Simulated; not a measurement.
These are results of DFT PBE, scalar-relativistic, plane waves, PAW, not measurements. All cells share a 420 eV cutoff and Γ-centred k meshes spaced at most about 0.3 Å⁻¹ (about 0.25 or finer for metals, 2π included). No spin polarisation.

Each guess is relaxed in cell and atoms at zero pressure, on a coarse mesh first where it starts far from rest and then on a converged one. The steps can't lower the symmetry of the start, but it can rise. Energies are static (0 K, no zero-point motion).

Two unrelaxed guesses for LaZrO3F:

Guess 1.

Space group P-6m2 (No. 187). a = 5.175 Å, b = 5.175 Å, c = 3.805 Å, α = 90.00°, β = 90.00°, γ = 120.00°
```tsv
atom	site	symmetry	x	y	z
La	1a	-6m2	0.0000	0.0000	0.0000
Zr	1e	-6m2	0.6667	0.3333	0.0000
O	3k	mm2	0.3317	0.1659	0.5000
F	1c	-6m2	0.3333	0.6667	0.0000
```

Guess 2.

Space group P2/m (No. 10). a = 4.974 Å, b = 4.028 Å, c = 5.056 Å, α = 90.00°, β = 118.54°, γ = 90.00°
```json
{"atom": "La", "site": "1g", "symmetry": "2/m", "x": "0.5000", "y": "0.0000", "z": "0.5000"}
{"atom": "Zr", "site": "1b", "symmetry": "2/m", "x": "0.0000", "y": "0.5000", "z": "0.0000"}
{"atom": "O", "site": "2m", "symmetry": "m", "x": "0.1677", "y": "0.0000", "z": "0.8373"}
{"atom": "O", "site": "1e", "symmetry": "2/m", "x": "0.5000", "y": "0.5000", "z": "0.0000"}
{"atom": "F", "site": "1f", "symmetry": "2/m", "x": "0.0000", "y": "0.5000", "z": "0.5000"}
```

**Question.** Do they relax into the same structure? If not, which is lower?

**Answer.** No. Guess 2 ends lower, by 143 meV/atom. Guess 1: P-6m2 at 14.7 Å³/atom → P-6m2 at 15.2 Å³/atom; Guess 2: P2/m at 14.8 Å³/atom → Pmmm at 13.8 Å³/atom. Counting F or O atoms around La and Zr (for each partner element, those within 1.25 times its shortest distance or 1.15 times the sum of covalent radii, where it is the nearest in units of that sum or under 1.3; a plus sign parts groups by distance over the sum of covalent radii), the end of guess 1 has La 6+3, Zr 6 and the end of guess 2 has La 8, Zr 2+4+2. End of guess 1. Conventional cell: a = 5.833 Å, c = 3.093 Å. La has 6 O at 2.42 Å, 2 La at 3.09 Å, 3 F at 3.37 Å and 3 Zr at 3.37 Å; around Zr lie 6 O at 2.16 Å, 2 Zr at 3.09 Å, 3 F at 3.37 Å and 3 La at 3.37 Å; O is surrounded by 2 Zr at 2.16 Å, 2 La at 2.42 Å, 2 O at 2.62 Å, 4 O at 3.09–3.22 Å and 4 F at 3.31 Å; F is surrounded by 2 F at 3.09 Å, 12 O at 3.31 Å, 3 Zr at 3.37 Å and 3 La at 3.37 Å. End of guess 2. Conventional cell: a = 3.774 Å, b = 3.922 Å, c = 5.615 Å. La has 4 O at 2.50 Å, 4 F at 2.72 Å, 4 O at 3.38 Å, 4 La at 3.77–3.92 Å and 8 Zr at 3.91 Å; around Zr lie 2 O at 1.96 Å, 4 O at 2.26 Å, 2 F at 2.81 Å, 4 Zr at 3.77–3.92 Å and 8 La at 3.91 Å; O on a site of symmetry mm2 has 2 Zr at 2.26 Å, 2 F at 2.45 Å, 2 La at 2.50 Å and 1 O at 2.50 Å; around F lie 4 O at 2.45 Å, 4 La at 2.72 Å and 2 Zr at 2.81 Å; 1 more site not described.

Ends held by symmetry can be saddle points.
